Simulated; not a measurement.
Input, command and steps of a relaxation.

```yaml
crystal:
  lattice:
    - [-5.16390186, 5.16390186, -1.72130062]
    - [-5.16390186, -1.72130062, 5.16390186]
    - [1.72130062, 5.16390186, 5.16390186]
  atoms:
    - { symbol: Hf, position: [0.5042247735, 0.5052008864, 0.0015042735] }
    - { symbol: Hf, position: [0.5945191636, 0.098058714, 0.0980928852] }
    - { symbol: Hf, position: [0.1049256592, 0.6042568106, 0.103567783] }
    - { symbol: Hf, position: [0.7021567848, 0.7029066403, 0.1989638912] }
    - { symbol: Hf, position: [0.4006504162, 0.4053284736, 0.3932846003] }
    - { symbol: Hf, position: [0.0048721628, 0.4989908141, 0.4992477109] }
    - { symbol: Hf, position: [0.5982621701, 0.6037221392, 0.5981480966] }
    - { symbol: Hf, position: [0.2993565579, 0.2979632873, 0.8015044182] }
    - { symbol: Hf, position: [0.7976071681, 0.7971192313, 0.8064713551] }
    - { symbol: Hf, position: [0.4046665419, 0.9010724806, 0.9020805013] }
    - { symbol: Ta, position: [0.9986140478, 0.9976432551, 0.9999484428] }
    - { symbol: Ta, position: [0.2027164331, 0.1968123392, 0.1984438004] }
    - { symbol: Ta, position: [0.7987356707, 0.2937186862, 0.3009785603] }
    - { symbol: Ta, position: [0.2970972643, 0.7973964199, 0.2972136343] }
    - { symbol: Ta, position: [0.4997313205, 0.9958013444, 0.5036522063] }
    - { symbol: Ta, position: [0.1007466671, 0.1003525215, 0.5966467594] }
    - { symbol: Ta, position: [0.9002654003, 0.90127803, 0.4018155109] }
    - { symbol: Ta, position: [0.7028792863, 0.1941452382, 0.7013616037] }
    - { symbol: Ta, position: [0.2015968074, 0.6989436185, 0.6960673185] }
    - { symbol: Ta, position: [0.90531867, 0.4018695274, 0.8963983253] }
  symmetry: { detect: false }
basis:
  ecutwfc: 420
kpoints:
  mp_grid: { grid: [2, 2, 2], shift: [0.5, 0.5, 0.5] }
hamiltonian:
  xc: pbe
scf:
  occupations: { method: gaussian, width: 0.1 }
  lower_state_search: "off"
output:
  forces: true
  stress: true
  eigenvalues: true
relax:
  adjacent_minimum: "off"
  f_tol: 0.04
  max_steps: 50
  cell: { stress_tol: 0.3 }
```

```bash
dft run input.yaml --threads 4 --pin off --max-ram 9216MiB --backend cpu --events-out ev --progress --plain --runs-dir out
```

Theory: DFT PBE, scalar-relativistic, plane waves, PAW.

Of 10 frames 9 are shown, positions in Å and forces in eV/Å; the SCF threshold varies from step to step. Steps run on the plane waves of an earlier cell, with a Pulay correction in the pressure. The basis is chosen afresh for the last frame, the zero of the energies, and at times for earlier ones too; energy and pressure can step there, also at an unchanged geometry. Where two frames share a geometry here, they differ by under 2 meV/atom and 0.3 GPa. The mark taken_back stands on steps that the optimiser undid.

```xyz
20
Lattice="-5.1639 5.1639 -1.7213 -5.1639 -1.7213 5.1639 1.7213 5.1639 5.1639" Properties=species:S:1:pos:R:3:forces:R:3 pbc="T T T" step=1 free_energy_over_end_meV_per_atom=70.18 pressure_GPa=-4.20
Hf   -5.2100    1.7419    1.7487   -0.3362    0.2768   -0.5513
Hf   -3.4076    3.4078   -0.0104   -0.6597    0.4714    0.5086
Hf   -3.4839    0.0365    3.4745   -0.2145   -0.4830   -0.5833
Hf   -6.9131    3.4434    3.4485    0.5284    0.5390    0.3366
Hf   -3.4850    3.4021    3.4343    0.2557    0.4018   -0.4690
Hf   -1.7425    1.7443    5.1464    0.3984    0.0463    0.3265
Hf   -5.1773    5.1390    5.1766    0.2962   -0.0576    0.0967
Hf   -1.7049    5.1719    5.1623   -0.0149   -0.3638    0.1093
Hf   -6.8468    6.9112    6.9079   -0.9627    0.2041   -0.6620
Hf   -5.1900    5.1969    8.6148    0.8657   -0.7842   -0.0103
Ta   -8.5873    8.6031    8.5965   -0.7591   -0.1295    0.6519
Ta   -1.7215    1.7328    1.6921    1.2746   -0.1643    0.2412
Ta   -5.1233    5.1732    1.6961   -0.1725    0.4435   -0.5235
Ta   -5.1403    1.6964    5.1411   -0.2358    0.2495    1.2172
Ta   -6.8558    3.4673    6.8828   -0.3177   -0.3274    0.0004
Ta   -0.0114    3.4285    3.4258    0.7269    0.1214   -0.5564
Ta   -8.6113    5.1724    5.1794   -0.6334   -0.2252    0.3112
Ta   -3.4249    6.9172    3.4144   -0.7160   -0.1575   -0.4397
Ta   -3.4522    3.4324    6.8567   -0.3911   -0.5128    0.2050
Ta   -5.2072    8.6122    5.1458    1.0678    0.4514   -0.2093
20
Lattice="-5.0402 5.0395 -1.6277 -5.0560 -1.6408 5.0478 1.6394 5.0530 5.0454" Properties=species:S:1:pos:R:3:forces:R:3 pbc="T T T" step=2 free_energy_over_end_meV_per_atom=49.38 pressure_GPa=9.28
Hf   -5.1461    1.7680    1.6522   -0.4479   -0.1480    0.1399
Hf   -3.4203    3.3771    0.0854    0.5604   -0.1340   -0.3331
Hf   -3.4657   -0.0059    3.3190    0.3371    0.1981    0.3056
Hf   -6.6971    3.4740    3.4610   -0.3313   -0.0628   -0.0946
Hf   -3.3820    3.3885    3.2989   -0.2735   -0.2559    0.1776
Hf   -1.6618    1.7376    5.0777   -0.1344   -0.0955   -0.2526
Hf   -5.0380    5.0369    5.1193    0.1594   -0.2092    0.2545
Hf   -1.6963    5.0111    5.0784    0.1320    0.1581   -0.1770
Hf   -6.8668    6.8270    6.7039    0.9524   -0.1323    0.5775
Hf   -5.0012    5.0173    8.4454   -0.3507    0.3189   -0.1923
Ta   -8.5460    8.4242    8.5538    0.4993    0.2590   -0.7100
Ta   -1.5076    1.6826    1.7078   -1.2606    0.1271   -0.2520
Ta   -5.0597    5.1331    1.6366    0.1637   -0.3523    0.6209
Ta   -5.0634    1.7307    5.2106    0.0307    0.1700   -0.5160
Ta   -6.7876    3.3876    6.7615    0.3829    0.2317   -0.1137
Ta    0.0741    3.3873    3.2744   -0.6865   -0.1785    0.9210
Ta   -8.5265    5.0438    5.1435    0.5381    0.1365   -0.3088
Ta   -3.4818    6.7333    3.3024    0.3388   -0.0597    0.4223
Ta   -3.4586    3.3051    6.7322   -0.0733    0.3468   -0.5516
Ta   -4.9565    8.5014    5.0464   -0.5366   -0.3181    0.0825
20
Lattice="-5.1214 5.1196 -1.6543 -5.1200 -1.6534 5.1182 1.6565 5.1220 5.1219" Properties=species:S:1:pos:R:3:forces:R:3 pbc="T T T" step=3 free_energy_over_end_meV_per_atom=10.63 pressure_GPa=2.69
Hf   -5.3609    1.9087    1.6048   -0.1398    0.0787    0.0194
Hf   -3.4695    3.4279    0.0302    0.2291   -0.0970   -0.0350
Hf   -3.5160    0.0725    3.2825    0.2077    0.1439    0.2496
Hf   -6.8602    3.6234    3.5434   -0.1259   -0.1053   -0.1239
Hf   -3.4972    3.3798    3.3562   -0.0572   -0.0876    0.2129
Hf   -1.6496    1.7194    5.1822   -0.0182   -0.1176   -0.2903
Hf   -5.1245    4.9800    5.3317    0.2051    0.0498   -0.3085
Hf   -1.7485    5.0992    5.1272   -0.0567    0.1038   -0.0124
Hf   -6.8840    6.9860    6.8396    0.1669   -0.1791    0.1438
Hf   -5.0786    5.1197    8.4989   -0.2055    0.0840   -0.0666
Ta   -8.5806    8.7073    8.6045    0.2491   -0.2266   -0.0059
Ta   -1.5739    1.7309    1.7142   -0.1861   -0.1139   -0.1003
Ta   -5.1226    5.2040    1.6457    0.0894   -0.0741    0.2107
Ta   -5.1835    1.7421    5.2504    0.0645    0.2143    0.0361
Ta   -6.8579    3.3381    6.9114    0.1650    0.1858    0.1278
Ta    0.0933    3.3708    3.4567   -0.4034    0.0163   -0.1865
Ta   -8.5979    5.1836    5.2976   -0.0884   -0.0137   -0.0868
Ta   -3.5030    6.7433    3.3856    0.1393    0.0791    0.2144
Ta   -3.5133    3.2401    6.8385    0.0625    0.1726   -0.1298
Ta   -5.0068    8.7369    4.9821   -0.2977   -0.1131    0.1314
20
Lattice="-5.2150 5.1702 -1.6507 -5.1933 -1.6348 5.1529 1.6409 5.1352 5.1396" Properties=species:S:1:pos:R:3:forces:R:3 pbc="T T T" step=4 free_energy_over_end_meV_per_atom=4.70 pressure_GPa=-0.52
Hf   -5.5308    2.0256    1.6482    0.1888   -0.0983    0.1005
Hf   -3.4596    3.4228    0.1123   -0.0851    0.0051   -0.0880
Hf   -3.5791    0.1136    3.3980   -0.2193   -0.0636   -0.1345
Hf   -7.0510    3.6646    3.6127    0.1220    0.0770    0.0451
Hf   -3.4901    3.3636    3.3560   -0.0533   -0.0897   -0.1122
Hf   -1.7059    1.6933    5.1608    0.1144    0.0895    0.1267
Hf   -5.0859    5.0393    5.2302    0.0879    0.1582    0.0366
Hf   -1.8504    5.1930    5.1253   -0.0166    0.0752   -0.0334
Hf   -7.0046    6.9538    6.8624   -0.1046   -0.0077   -0.0335
Hf   -5.1368    5.1644    8.5768   -0.0219    0.0993    0.0446
Ta   -8.7330    8.6526    8.6755    0.0099    0.1495   -0.0944
Ta   -1.5731    1.6561    1.6862    0.0328    0.0439    0.1239
Ta   -5.1960    5.1919    1.7053   -0.2605    0.1175   -0.0180
Ta   -5.2861    1.8511    5.3276   -0.0426   -0.0809   -0.0356
Ta   -6.9373    3.5018    6.9532   -0.2018    0.0468    0.1266
Ta   -0.0366    3.4068    3.4067    0.3084    0.1221    0.2787
Ta   -8.8603    5.2584    5.3333    0.2997   -0.1173   -0.0854
Ta   -3.6142    6.9030    3.3934   -0.0801   -0.2792   -0.1014
Ta   -3.5404    3.2990    6.8885   -0.1083   -0.2503   -0.0836
Ta   -5.2644    8.8028    5.0248    0.0301    0.0028   -0.0626
20
Lattice="-5.1980 5.0712 -1.7196 -5.1434 -1.6106 5.2344 1.6587 5.0253 5.2431" Properties=species:S:1:pos:R:3:forces:R:3 pbc="T T T" step=5 free_energy_over_end_meV_per_atom=9.43 pressure_GPa=0.75 taken_back
Hf   -5.4286    2.0767    1.6815    0.1323   -0.3735   -0.0502
Hf   -3.3972    3.3645    0.0508    0.0411   -0.0523    0.0571
Hf   -3.5623    0.0722    3.4463    0.1031    0.0013   -0.1510
Hf   -6.9491    3.6403    3.6688   -0.0119    0.0761   -0.0672
Hf   -3.5139    3.2998    3.4374    0.0504    0.2791    0.1082
Hf   -1.6348    1.6567    5.2319   -0.3631   -0.4508   -0.1382
Hf   -4.9816    5.0361    5.3982   -0.1600   -0.1508   -0.2215
Hf   -1.7884    5.0768    5.1890   -0.0263   -0.2139   -0.0131
Hf   -6.9372    6.8185    6.9549   -0.1694   -0.0609   -0.0580
Hf   -5.0456    5.0890    8.6907   -0.0997   -0.0386    0.0092
Ta   -8.7013    8.4970    8.7890    0.2536   -0.0520    0.0555
Ta   -1.5981    1.6258    1.7705   -0.1360    0.0737   -0.1119
Ta   -5.2165    5.0530    1.6429   -0.0504    0.1929    0.1640
Ta   -5.3767    1.8253    5.4278    0.5899   -0.2273    0.0159
Ta   -6.8768    3.4614    7.1394   -0.2215   -0.0626   -0.1075
Ta    0.0262    3.3256    3.5061   -0.1063    0.0758    0.0174
Ta   -8.7929    5.1328    5.3616   -0.0064    0.0394    0.0746
Ta   -3.5592    6.6813    3.4097    0.2484    0.0635   -0.1274
Ta   -3.5088    3.1396    6.9516   -0.0325    0.2394    0.1346
Ta   -5.1965    8.4610    4.9696   -0.0354    0.6416    0.4096
20
Lattice="-5.1773 5.1348 -1.6776 -5.1517 -1.6379 5.1769 1.6539 5.1119 5.1796" Properties=species:S:1:pos:R:3:forces:R:3 pbc="T T T" step=6 free_energy_over_end_meV_per_atom=0.70 pressure_GPa=-0.22
Hf   -5.4330    1.9899    1.6452   -0.1191    0.0331    0.0041
Hf   -3.4357    3.4129    0.0750    0.0071    0.0444    0.0241
Hf   -3.5578    0.0891    3.3826    0.0051    0.0252    0.0244
Hf   -6.9522    3.6415    3.6037   -0.0265   -0.0132    0.0078
Hf   -3.4967    3.3570    3.3868   -0.0242   -0.0054   -0.0131
Hf   -1.6751    1.6895    5.1945   -0.0180   -0.0033    0.0010
Hf   -5.0533    5.0386    5.2931    0.1001   -0.0448   -0.0102
Hf   -1.7988    5.1395    5.1550   -0.0268   -0.0159   -0.0048
Hf   -6.9482    6.9243    6.8886    0.0189   -0.0009   -0.0243
Hf   -5.0955    5.1478    8.6161    0.0173   -0.0298   -0.0233
Ta   -8.6514    8.6353    8.7120    0.0336    0.0128    0.0002
Ta   -1.5809    1.6756    1.7229    0.0135    0.0027    0.0219
Ta   -5.1845    5.1743    1.6855   -0.0184   -0.0010   -0.0566
Ta   -5.2604    1.8105    5.3518   -0.0098   -0.0010    0.0639
Ta   -6.8892    3.4554    7.0140   -0.0014    0.0345    0.0863
Ta    0.0261    3.3877    3.4643    0.0242   -0.0100    0.0062
Ta   -8.7457    5.1969    5.3410   -0.0122    0.0269    0.0222
Ta   -3.5510    6.8066    3.4042    0.0322   -0.0313   -0.0444
Ta   -3.5211    3.2526    6.9072   -0.0206   -0.0555    0.0034
Ta   -5.1654    8.7106    5.0281    0.0250    0.0327   -0.0890
20
Lattice="-5.1896 5.1473 -1.6725 -5.1438 -1.6101 5.1970 1.6277 5.1067 5.2022" Properties=species:S:1:pos:R:3:forces:R:3 pbc="T T T" step=7 free_energy_over_end_meV_per_atom=0.62 pressure_GPa=-0.05
Hf   -5.4645    1.9943    1.5860    0.0060    0.0788    0.1567
Hf   -3.4306    3.4302    0.1199    0.0513    0.0212    0.0444
Hf   -3.5625    0.1340    3.3883    0.0581    0.0091   -0.0272
Hf   -7.0096    3.6535    3.6130    0.0465    0.0163   -0.0580
Hf   -3.5283    3.3408    3.3901   -0.0986   -0.0552    0.0256
Hf   -1.6800    1.6981    5.2260   -0.0560   -0.0513   -0.0524
Hf   -5.0808    5.0193    5.2924    0.0155   -0.0911    0.0659
Hf   -1.8338    5.1404    5.1401    0.0621   -0.0115    0.1138
Hf   -6.9677    6.9520    6.9039    0.0464   -0.0403    0.0281
Hf   -5.1000    5.1925    8.6688   -0.0044   -0.0159   -0.0345
Ta   -8.6136    8.6864    8.7631   -0.0879    0.0550   -0.0039
Ta   -1.5827    1.6809    1.7455    0.0836   -0.0514   -0.0404
Ta   -5.2197    5.1859    1.7025   -0.0230    0.0462    0.0194
Ta   -5.2870    1.8477    5.4035    0.0209    0.0005    0.0706
Ta   -6.8945    3.4908    7.1308   -0.0138    0.0162   -0.0629
Ta    0.0330    3.3899    3.5058   -0.0011    0.0130   -0.0408
Ta   -8.7509    5.2421    5.4057    0.0376   -0.0325   -0.0391
Ta   -3.5733    6.8184    3.4385    0.0043   -0.0150   -0.0989
Ta   -3.5274    3.2707    6.9337   -0.1109    0.0189   -0.0435
Ta   -5.1942    8.7472    5.0130   -0.0368    0.0890   -0.0227
20
Lattice="-5.1535 5.1581 -1.6897 -5.1260 -1.6489 5.1983 1.6377 5.1163 5.1839" Properties=species:S:1:pos:R:3:forces:R:3 pbc="T T T" step=8 free_energy_over_end_meV_per_atom=0.34 pressure_GPa=-0.01
Hf   -5.4395    2.0186    1.6162    0.0021   -0.0299   -0.0248
Hf   -3.4066    3.4363    0.0992   -0.0130    0.0201   -0.0621
Hf   -3.5271    0.0982    3.3568   -0.0368   -0.0172    0.0765
Hf   -6.9455    3.6469    3.6064   -0.0260   -0.0201    0.0110
Hf   -3.5088    3.3399    3.3987    0.0032    0.0278   -0.0158
Hf   -1.6750    1.6701    5.2044    0.0633    0.0115    0.0562
Hf   -5.0372    5.0132    5.3190   -0.0194    0.0258   -0.0844
Hf   -1.8040    5.1543    5.1528   -0.0601   -0.0491   -0.0434
Hf   -6.9194    6.9387    6.8916    0.0284    0.0137   -0.0344
Hf   -5.0756    5.1583    8.6268   -0.0015    0.0194   -0.0241
Ta   -8.5787    8.6828    8.7062    0.0792   -0.0736    0.0746
Ta   -1.5617    1.6774    1.7298   -0.0405    0.0081    0.0301
Ta   -5.1793    5.1949    1.6808    0.0403   -0.0090   -0.0075
Ta   -5.2498    1.8024    5.3872   -0.0190    0.0385   -0.0678
Ta   -6.8639    3.4510    7.0908    0.0228    0.0380    0.0598
Ta    0.0370    3.3856    3.4866   -0.0363    0.0122   -0.0081
Ta   -8.6883    5.2124    5.3744   -0.0477   -0.0151    0.0260
Ta   -3.5326    6.8215    3.4067    0.0222   -0.0372    0.0179
Ta   -3.5085    3.2308    6.9165    0.0203    0.0243    0.0666
Ta   -5.1462    8.7589    4.9783    0.0185    0.0119   -0.0462
20
Lattice="-5.1644 5.1453 -1.6753 -5.1403 -1.6316 5.2041 1.6327 5.1133 5.1962" Properties=species:S:1:pos:R:3:forces:R:3 pbc="T T T" step=10 free_energy_over_end_meV_per_atom=0.00 pressure_GPa=-0.01
Hf   -5.4499    2.0095    1.6130   -0.0144   -0.0133    0.0052
Hf   -3.4107    3.4305    0.1110    0.0154   -0.0014    0.0138
Hf   -3.5494    0.1124    3.3849    0.0223    0.0048    0.0055
Hf   -6.9736    3.6425    3.6187    0.0222    0.0082   -0.0134
Hf   -3.5214    3.3369    3.3981   -0.0102   -0.0028    0.0257
Hf   -1.6816    1.6830    5.2251   -0.0197    0.0024   -0.0214
Hf   -5.0528    5.0118    5.3132    0.0146   -0.0048    0.0119
Hf   -1.8218    5.1434    5.1551   -0.0052   -0.0031    0.0096
Hf   -6.9351    6.9365    6.9034   -0.0001   -0.0076    0.0045
Hf   -5.0900    5.1731    8.6554   -0.0087    0.0005   -0.0025
Ta   -8.5935    8.6733    8.7517    0.0004    0.0183   -0.0255
Ta   -1.5718    1.6732    1.7397    0.0055    0.0072    0.0041
Ta   -5.1930    5.1874    1.6994   -0.0170   -0.0047    0.0116
Ta   -5.2742    1.8236    5.4043    0.0077   -0.0076    0.0216
Ta   -6.8819    3.4710    7.1218    0.0093   -0.0127   -0.0291
Ta    0.0285    3.3852    3.4982    0.0038    0.0100    0.0008
Ta   -8.7194    5.2145    5.4011    0.0132    0.0184   -0.0088
Ta   -3.5421    6.8123    3.4224   -0.0098   -0.0080   -0.0058
Ta   -3.5272    3.2506    6.9441   -0.0281    0.0046   -0.0203
Ta   -5.1663    8.7530    5.0000   -0.0012   -0.0084    0.0124
```

It took 2.9 min on 4 threads of Intel(R) Xeon(R) Platinum 8259CL CPU @ 2.50GHz (Skylake/Cascade Lake) (shared host), peak memory 2.1 GiB.

The k mesh is coarse. Spin–orbit coupling is left out, which can shift energies with elements as heavy as these.